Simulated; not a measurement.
Structure types of InP were relaxed at one common pressure (all-electron LAPW under PBE, scalar-relativistic, no spin polarisation, zero temperature). They take these volumes:

```
      type  space group  V (Å³/atom)
  rocksalt        Fm-3m        16.59
      CsCl        Pm-3m        15.65
zincblende        F-43m        19.83
  wurtzite       P6_3mc        19.80
      NiAs     P6_3/mmc        16.75
```

Question: At about which pressure, and is the densest type also the lowest in enthalpy?

Answer: 33 GPa. The densest is CsCl, and it is 166 meV/atom above rocksalt: its gain in pV doesn't pay for its higher energy here.

Run times: 5 timed runs behind this (inputs of 2 to 4 atoms) took 20 to 54 s of wall time each (median 27 s), on one thread of Intel Xeon Platinum 8488C (Sapphire Rapids). The hosts were shared, and the program was a development build.
